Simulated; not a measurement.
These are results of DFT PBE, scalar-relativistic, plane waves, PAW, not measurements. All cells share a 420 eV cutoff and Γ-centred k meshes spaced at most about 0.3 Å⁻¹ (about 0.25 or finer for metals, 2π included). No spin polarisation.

These are static total energies at zero pressure.

Two forms of Al₂H₃ were relaxed alike.

1.

```
Al H
1.0
     2.20109    1.27080    3.94696
    -2.20109    1.27080    3.94696
     0.00000   -2.54160    3.94696
Al H
2 3
Direct
  0.23975 0.23975 0.23975
  0.76025 0.76025 0.76025
  0.50000 0.50000 0.00000
  0.00000 0.50000 0.50000
  0.50000 0.00000 0.50000
```

2.

```
Al H
1.0
     2.56325    1.47989    1.96091
    -2.56325    1.47989    1.96091
     0.00000   -2.95979    1.96091
Al H
2 3
Direct
  0.25185 0.25185 0.25185
  0.74814 0.74814 0.74814
  0.50000 0.22487 0.77513
  0.77513 0.50000 0.22487
  0.22487 0.77513 0.50000
```

Question: Which form is favoured at zero pressure, and by what margin per atom?

Answer: Cell 1 is lower, by 98 meV/atom. Cell 1 has space group R-3m (No. 166), 13.2 Å³/atom and no gap on its mesh; cell 2 has space group R32 (No. 155), 8.9 Å³/atom and no gap. Counting H atoms around Al (those within 1.25 times the shortest such distance or 1.15 times the sum of covalent radii), cell 1 has Al 3 and cell 2 has Al 6. Even the lower one lies +0.29 eV/atom against the reference forms of the elements (uncorrected), so neither is stable at this level. Both come from invented guesses. The lowest form computed isn't among them: it has space group Cm (No. 8), 10.7 Å³/atom and lies 121 meV/atom below the best shown.

No dispersion correction is applied, so the spacing and binding between layers, chains or molecules are poorly described (R-3m), and this can change margins and order among such cells. With hydrogen, zero-point motion can shift such differences by 10 meV/atom or more. Cells relaxed within their symmetry can be saddle points. Some structure types and database cells were kept out of the candidates from the start, so a known form may be missing.
